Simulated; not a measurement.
An input:

```yaml
crystal:
  lattice:
    - [3.554134399, 0.0, 0.0]
    - [-1.7770671995, 3.077970678, 0.0]
    - [0.0, 0.0, 5.7160777099]
  atoms:
    - { symbol: Er, position: [0.3333333333, 0.6666666667, 0.25], spin: 3.283 }
    - { symbol: Er, position: [0.6666666667, 0.3333333333, 0.75], spin: 3.283 }
hamiltonian:
  xc: r2scan
  pseudopotentials:
    kind: paw
    paw:
      Er: "pseudopotentials/Er.paw"
basis:
  ecutwfc: 500
  fft_grid_basis: typed
kpoints:
  mp_grid: { grid: [13, 13, 7], shift: [0, 0, 0] }
magnetization:
  spin_polarized: true
scf:
  occupations: { method: fermi_dirac, width: 0.05 }
output:
  stress: true
```

Terminal output

```
Warning: where an SCF of this run starts from atoms to list the orders of its open shells, Er (sites 0, 1, from 0) starts with 2.52 μB on its 4f shell and 0.52 μB on its 5d shell, in the place of the 3.28 μB that the deck gives it: its open shells can hold no more by Hund's first rule. To start from spheres of the given moment, type scf.initial_density.shell_occupations: []
Engine: dft, x86_64-unknown-linux-gnu
Pseudopotentials: kind: paw
Pseudopotential: Er, paw, valence charge 22, recommended cutoff 500 eV (meta_gga) 
Functional definition: r2SCAN
  parameter k0 = 0.174
  parameter k1 = 0.065
  parameter a1 = 4.9479
  exchange = r2scan_x(k0 = k0, k1 = k1, a1 = a1)
  correlation = r2scan_c
Crystal: 2 atoms, lattice volume = 62.531 Å³
Basis set: ecut = 500 eV, 1605 PW (Γ), exchange–correlation on 108×108×180 points (64 copies of the dense FFT grid, shifted against one another)
Bands: 31, of which v1, the nominal top of the filled ones, is band 22 counted from 1 (21 counted from 0)
Symmetry: 24 space group operations
Space group: P63/mmc (ITA 194), of the structure as read, at distance tolerance 4.0e-5 Å
Magnetic group: BNS 194.263 (UNI 1493), of the structure as read, at distance tolerance 4.0e-5 Å
k-points: 84 of 1183
Non-local potential: Er, projectors of the file, l = 0: 3, l = 1: 2, l = 2: 2, l = 3: 3
PAW form: soft (Blöchl's): semilocal exchange-correlation on the pseudo side does not see the compensation charge
PAW frozen core: Er, regenerated for the run's functional (the file was generated under x = pbe(κ = 0.804, μ = 0.2195149727645171), c = pbe(β = 0.06672455060314922))
PAW one-centre angular grid: Er, 2702 points (default); XC on 160 Gauss nodes
Initial density: superposition of atomic densities (chi_scale 0.1, normalization cell)
Starting moments: Σ|m| = 6.566 μB on 2 of 2 sites
Initial wavefunctions: pseudopotential atomic-orbital guess
Functional: x = r2scan, c = r2scan; τ floored in thin density (d = 2e-4 eV/Å³)
iter 1 solved again at ethr=4.70e-4 eV; its pass at ethr=3.10e-3 eV (dr2=2.07e-1 eV) is discarded
SCF iter   1: F=—  HF=-24194.592080 eV  |F-HF|=—  |Δ(HF+E_count)|=         —  Δρ=1.66e-2 (↑9.88e-3 ↓1.66e-2)  dr2=2.05e-1  dr2_τ=5.27e-3  dr2_m=4.59e-2  M=5.463 μB ∫|m|=5.463 μB  β_m=1.00  ethr=4.70e-4  ⟨swp⟩=2.1  Hψ=31467  notcnv=0
Mixer restart at iter 1: flushing history
spin=Collinear: Kerker preconditioning applied to the charge; magnetization (m = ρ↑ − ρ↓) channel mixes plain (no charge-response kernel on spin).
...
SCF iter   4: F=-24199.234328 eV  HF=-24199.234490 eV  |F-HF|=1.61e-4  |Δ(HF+E_count)|=   9.44e-4  Δρ=3.29e-4 (↑1.84e-4 ↓3.29e-4)  dr2=2.19e-4  dr2_τ=1.54e-6  dr2_m=2.70e-5  M=7.148 μB ∫|m|=7.184 μB  ethr=2.27e-6  ⟨swp⟩=2.7  Hψ=64045  notcnv=0
SCF iter   5: F=-24199.234497 eV  HF=-24199.234503 eV  |F-HF|=6.50e-6  |Δ(HF+E_count)|=   1.36e-5  Δρ=5.42e-5 (↑3.12e-5 ↓5.42e-5)  dr2=7.06e-6  dr2_τ=2.79e-8  dr2_m=2.17e-7  M=7.147 μB ∫|m|=7.183 μB  ethr=9.27e-7  ⟨swp⟩=1.8  Hψ=50515  notcnv=0
SCF iter   6: F=-24199.234504 eV  HF=-24199.234504 eV  |F-HF|=5.89e-8  |Δ(HF+E_count)|=   9.98e-7  Δρ=4.68e-6 (↑3.88e-6 ↓4.68e-6)  dr2=5.78e-8  dr2_τ=7.32e-10  dr2_m=2.73e-9  M=7.148 μB ∫|m|=7.184 μB  ethr=2.27e-10  ⟨swp⟩=4.3  Hψ=97218  notcnv=0
SCF iter   7: F=-24199.234506 eV  HF=-24199.234506 eV  |F-HF|=1.10e-9  |Δ(HF+E_count)|=   1.68e-6  Δρ=2.75e-6 (↑2.05e-6 ↓2.75e-6)  dr2=4.40e-9  dr2_τ=1.95e-10  dr2_m=1.54e-9  M=7.148 μB ∫|m|=7.184 μB  ethr=2.27e-10  ⟨swp⟩=2.4  Hψ=90391  notcnv=0
SCF iter   8: F=-24199.234506 eV  HF=-24199.234506 eV  |F-HF|=1.07e-9  |Δ(HF+E_count)|=  5.82e-11  Δρ=2.75e-6 (↑2.05e-6 ↓2.75e-6)  dr2=4.46e-9  dr2_τ=1.96e-10  dr2_m=1.55e-9  M=7.148 μB ∫|m|=7.184 μB  ethr=1.00e-11  ⟨swp⟩=2.4  Hψ=117407  notcnv=0
SCF 4 converged in 8 iterations: F = -24199.234506 eV  dr2 = 4.46e-9
iter 1 solved again at ethr=1.01e-11 eV; its pass at ethr=3.10e-3 eV (dr2=4.46e-9 eV) is discarded
SCF iter   1: F=-24199.234506 eV  HF=-24199.234506 eV  |F-HF|=1.06e-9  |Δ(HF+E_count)|=         —  Δρ=2.75e-6 (↑2.05e-6 ↓2.75e-6)  dr2=4.46e-9  dr2_τ=1.96e-10  dr2_m=1.55e-9  M=7.148 μB ∫|m|=7.184 μB  β_m=1.20  ethr=1.01e-11  ⟨swp⟩=2.6  Hψ=97492  notcnv=0
spin=Collinear: Kerker preconditioning applied to the charge; magnetization (m = ρ↑ − ρ↓) channel mixes plain (no charge-response kernel on spin).
SCF iter   2: F=-24199.234506 eV  HF=-24199.234506 eV  |F-HF|=2.29e-8  |Δ(HF+E_count)|=   6.48e-9  Δρ=8.09e-6 (↑1.99e-6 ↓8.09e-6)  dr2=4.79e-8  dr2_τ=4.79e-11  dr2_m=6.29e-9  M=7.148 μB ∫|m|=7.184 μB  ethr=1.01e-11  ⟨swp⟩=6.7  Hψ=82974  notcnv=0
SCF 5 converged in 2 iterations: F = -24199.234506 eV  dr2 = 4.79e-8
Symmetry: 2 space group operations
k-points: 592 of 1183
iter 1 solved again at ethr=1.09e-10 eV; its pass at ethr=2.27e-6 eV (dr2=4.80e-8 eV) is discarded
SCF iter   1: F=-24199.234506 eV  HF=-24199.234506 eV  |F-HF|=2.28e-8  |Δ(HF+E_count)|=         —  Δρ=8.09e-6 (↑1.99e-6 ↓8.09e-6)  dr2=4.80e-8  dr2_τ=4.79e-11  dr2_m=6.30e-9  M=7.148 μB ∫|m|=7.184 μB  ethr=1.09e-10  ⟨swp⟩=1.0  Hψ=209485  notcnv=0
spin=Collinear: Kerker preconditioning applied to the charge; magnetization (m = ρ↑ − ρ↓) channel mixes plain (no charge-response kernel on spin).
SCF iter   2: F=-24199.234516 eV  HF=-24199.234519 eV  |F-HF|=3.47e-6  |Δ(HF+E_count)|=   1.35e-5  Δρ=1.45e-4 (↑5.69e-5 ↓1.45e-4)  dr2=1.13e-5  dr2_τ=9.89e-8  dr2_m=2.74e-6  M=7.148 μB ∫|m|=7.184 μB  ethr=2.27e-6  ⟨swp⟩=2.1  Hψ=202168  notcnv=0
SCF iter   3: F=-24199.234521 eV  HF=-24199.234522 eV  |F-HF|=1.04e-6  |Δ(HF+E_count)|=   2.23e-6  Δρ=3.43e-5 (↑1.38e-5 ↓3.43e-5)  dr2=9.34e-7  dr2_τ=5.68e-9  dr2_m=1.76e-7  M=7.148 μB ∫|m|=7.184 μB  ethr=7.63e-8  ⟨swp⟩=2.7  Hψ=106307  notcnv=0
SCF iter   4: F=-24199.234581 eV  HF=-24199.234581 eV  |F-HF|=6.09e-7  |Δ(HF+E_count)|=   5.90e-5  Δρ=2.35e-5 (↑1.70e-5 ↓2.35e-5)  dr2=1.88e-7  dr2_τ=1.99e-8  dr2_m=1.90e-7  M=7.148 μB ∫|m|=7.183 μB  ethr=4.25e-9  ⟨swp⟩=2.7  Hψ=162506  notcnv=0
SCF iter   5: F=-24199.236548 eV  HF=-24199.236761 eV  |F-HF|=2.13e-4  |Δ(HF+E_count)|=   2.18e-3  Δρ=5.99e-4 (↑1.49e-4 ↓5.99e-4)  dr2=2.01e-4  dr2_τ=1.37e-6  dr2_m=4.88e-5  M=7.148 μB ∫|m|=7.185 μB  ethr=1.02e-9  ⟨swp⟩=2.9  Hψ=277059  notcnv=0
SCF iter   6: F=-24199.240516 eV  HF=-24199.240490 eV  |F-HF|=2.67e-5  |Δ(HF+E_count)|=   3.73e-3  Δρ=1.67e-4 (↑1.44e-4 ↓1.67e-4)  dr2=1.24e-5  dr2_τ=1.49e-6  dr2_m=9.69e-6  M=7.134 μB ∫|m|=7.173 μB  ethr=1.02e-6  ⟨swp⟩=1.9  Hψ=147962  notcnv=0
SCF iter   7: F=-24199.241689 eV  HF=-24199.241687 eV  |F-HF|=2.43e-6  |Δ(HF+E_count)|=   1.20e-3  Δρ=6.08e-5 (↑4.59e-5 ↓6.08e-5)  dr2=1.62e-6  dr2_τ=2.72e-7  dr2_m=1.05e-6  M=7.132 μB ∫|m|=7.172 μB  ethr=6.24e-8  ⟨swp⟩=3.1  Hψ=180138  notcnv=0
SCF iter   8: F=-24199.241707 eV  HF=-24199.241707 eV  |F-HF|=2.33e-7  |Δ(HF+E_count)|=   2.04e-5  Δρ=1.24e-5 (↑1.01e-5 ↓1.24e-5)  dr2=2.18e-7  dr2_τ=3.57e-9  dr2_m=9.55e-9  M=7.132 μB ∫|m|=7.172 μB  ethr=1.00e-8  ⟨swp⟩=2.5  Hψ=133049  notcnv=0
```

The run was cut off at its time limit.

Open f shells have many self-consistent states, so the state found may not be the lowest.

Time and hardware: the r2SCAN equation of state behind this (2 atoms in its input) was stopped at its time limit after 14 min of wall time on 4 threads (processor not recorded). The program was a development build.
